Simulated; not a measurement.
The system is VAs.

```
CELL_PARAMETERS angstrom
3.06811 0.00000 0.00000
0.00000 3.06811 0.00000
0.00000 0.00000 3.06811
ATOMIC_POSITIONS crystal
V 0.00000 0.00000 0.00000
As 0.50000 0.50000 0.50000
```

The cell was built by a generator and needn't be a form met in nature.

Below is the output of the program for this cell. Logs are shortened: lines on timing, memory, paths and dates and some standing lists are left out, and cuts for length are marked.

```text
Warning: output.stress: scf.convergence.dr2_threshold = 1e-7 eV (the SCF's general default) is looser than the 2e-10 eV advised for a printed stress (1e-10 eV for each atom of the cell: 2). What an SCF threshold leaves in a stress goes as its square root, and in the free energy as the threshold itself, and one threshold admits the most on a small cell: of the crystals measured, under no hybrid functional and no lock of the moments, on runs that ended without the residual-converged pass, on stresses that held no estimate of that error, the worst erred by over 100 MPa in a component at 1e-7 eV an atom and by under 5 at 1e-10. Set scf.convergence.dr2_threshold to 2e-10 eV or tighter. The threshold is an SCF's pass mark: one that does not reach it within its budget of iterations ends unconverged, or closes short of it on a stop that the run arms, and scf.convergence.dr2_threshold's page says what that costs each kind of run
Warning: RAYON_NUM_THREADS=2 ignored (pool sized by the plan → 2); use --threads N
Engine: dft, aarch64-unknown-linux-gnu
Pseudopotentials: kind: paw
Pseudopotential: V, paw, valence charge 13, recommended cutoff 420 eV (normal), V.paw
Pseudopotential: As, paw, valence charge 15, recommended cutoff 420 eV (normal), As.paw
Functional definition: PBE
  parameter kappa = 0.804
  parameter beta = 0.06672455060314922
  exchange = pbe_x(kappa = kappa, mu = beta*pi^2/3)
  correlation = pbe_c(beta = beta)
Crystal: 2 atoms, lattice volume = 28.881 Å³
Basis set: ecut = 420 eV, 587 PW (Γ), exchange–correlation on 48×48×48 points (8 copies of the dense FFT grid, shifted against one another)
Bands: 20, of which v1, the nominal top of the filled ones, is band 14 counted from 1 (13 counted from 0)
Symmetry: 48 space group operations
Space group: Pm-3m (ITA 221), of the structure as read, at distance tolerance 3.1e-5 Å
Magnetic group: BNS 221.92 (UNI 1594), of the structure as read, at distance tolerance 3.1e-5 Å
k-points: 20 of 343
Non-local potential: V, projectors of the file, l = 0: 3, l = 1: 2, l = 2: 3, l = 3: 1
Non-local potential: As, projectors of the file, l = 0: 2, l = 1: 2, l = 2: 3, l = 3: 1
PAW form: soft (Blöchl's): semilocal exchange-correlation on the pseudo side does not see the compensation charge
PAW one-centre angular grid: V, 590 points (default); XC on 64 Gauss nodes
PAW one-centre angular grid: As, 590 points (default); XC on 64 Gauss nodes
Initial density: superposition of atomic densities (chi_scale 0.1, normalization cell)
Starting moments: Σ|m| = 2.5 μB on 1 of 2 sites
Initial wavefunctions: pseudopotential atomic-orbital guess
Functional: x = pbe(κ = 0.804, μ = 0.2195149727645171), c = pbe(β = 0.06672455060314922)
[... 15 lines left out ...]
Magnetization: 2.5000 μB (15.2500 up, 12.7500 down)
Absolute magnetization: 2.5710 μB (∫|ρ↑−ρ↓|, with the PAW one-centre terms)
Spin contamination: 0.0371 ħ² per cell (⟨S²⟩ above its minimum at these occupations)
Per-site moments (μB) at R_I (Å): [(2.055116561738609, 1.096037745662093), (0.005921573941455265, 1.096037745662093)]
Free energy (F): -7768.434506 eV
Harris-Foulkes:  -7768.434506 eV  (|F-HF|=6.75e-10)
Internal energy: -7768.423756 eV  (E = F + TS)
E sigma→0 (E₀):  -7768.429131 eV
Entropy (-TS):   -0.010750 eV (-5.375 meV/atom)
Fermi energy:    16.921204 (↑ 17.417787, ↓ 16.424621) eV
--- Per-component energies (eV) ---
  E_band       = -286.182026
  E_kinetic    = 443.996461
  E_local      = -2160.848872  (includes V_loc(G=0)·N_el)
  E_nonlocal   = -711.753378
  E_hartree    = 1180.070718
  E_xc         = -211.341817
  E_vxc        = -246.945073  (∫ρ·V_xc dr)
  E_paw        = -2951.291986  (= ΣΔE_a)
  E_vpaw       = 29.228324  (= ΣTr[D̂ρ^β])
  E_aug_tail   = 0.000268  (compensation charges beyond the density's cutoff)
  E_ewald      = -3357.255149
  E_smearing   = -0.010750  (= −TS)
  E_closure    = 0.000000  (closes the sum)
  Σ components = -7768.434506   (vs F -7768.434506, Δ=0.00e0)
--- Forces (eV/Å), atoms counted from 1 ---
  atom   1  V     -0.00000000     0.00000000    -0.00000000
  atom   2  As     0.00000000    -0.00000000    -0.00000000
  max |Σ_I F_I| component: 5.92e-31 eV/Å
--- Stress (GPa, compression-positive) ---
       12.724568      -0.000000       0.000000
       -0.000000      12.724568       0.000000
        0.000000      -0.000000      12.724568
  P = ⅓ Tr σ = 12.7246 GPa (127.246 kbar)
--- Band table (eV; the first three rows and the last of 40) ---
  k-point 0 ↑: bands = ["-47.9796", "-21.8134", "-21.8134", "-21.8134", "-18.9699", "-18.9699", "-18.9547", "-18.9547", "-18.9547", "2.2933", "14.2327", "14.2327", "17.1474", "17.1474", "17.1474", "17.3692", "17.3692", "17.3692", "22.7618", "25.6713"]
  k-point 1 ↑: bands = ["-47.9773", "-21.8417", "-21.8119", "-21.8119", "-18.9696", "-18.9642", "-18.9547", "-18.9547", "-18.9545", "2.5939", "13.4368", "14.3510", "16.1012", "16.1012", "16.8281", "17.1723", "18.6744", "18.6744", "23.6449", "25.3638"]
  k-point 2 ↑: bands = ["-47.9719", "-21.9048", "-21.8086", "-21.8086", "-18.9690", "-18.9549", "-18.9549", "-18.9540", "-18.9514", "3.4299", "11.1924", "14.6386", "15.2723", "15.2723", "17.2290", "17.2357", "20.2815", "20.2815", "24.1341", "24.6213"]
  k-point 19 ↓: bands = ["-45.9146", "-19.9327", "-19.9327", "-19.9272", "-18.9383", "-18.9361", "-18.9361", "-18.9307", "-18.9307", "7.7914", "11.7568", "11.7568", "12.4698", "19.0089", "19.1058", "19.1058", "20.9064", "20.9064", "22.7295", "22.7295"]
```

Task: What input gives this log?

Result: Single point with PBE, collinear spin, ferromagnetic start. The files as run (others can give the same):

input.yaml
```yaml
crystal:
  lattice:
    - [3.06811, 0.0, 0.0]
    - [0.0, 3.06811, 0.0]
    - [0.0, 0.0, 3.06811]
  atoms:
    - { symbol: V, position: [0.0, 0.0, 0.0], spin: 2.5 }
    - { symbol: As, position: [0.5, 0.5, 0.5] }
hamiltonian:
  xc: pbe
  pseudopotentials: { kind: paw }
magnetization:
  spin_polarized: true
  initial_magnetization: 2.5
  spin_locking: { lock_magnetization: hard }
kpoints:
  mp_grid: { grid: [7, 7, 7] }
scf:
  occupations: { method: fermi_dirac, width: 0.05 }
  lower_state_search: "off"
output:
  forces: true
  stress: true
  eigenvalues: true
```

Potentials or basis: built-in PAW.
Launch:
```bash
$ dft run input.yaml --threads 2 --pin off --max-ram 5632MiB --backend cpu --events-out ev --progress --plain --runs-dir out
```

Caveat: the total moment is fixed, so each spin has its own Fermi level; the thresholds are loose for stress.

Run time: the PBE single point behind this (2 atoms in its input) took 1.1 s of wall time on 2 threads of Arm Neoverse V2, with a peak memory of 0.28 GiB. The host was shared, and the program was a development build.
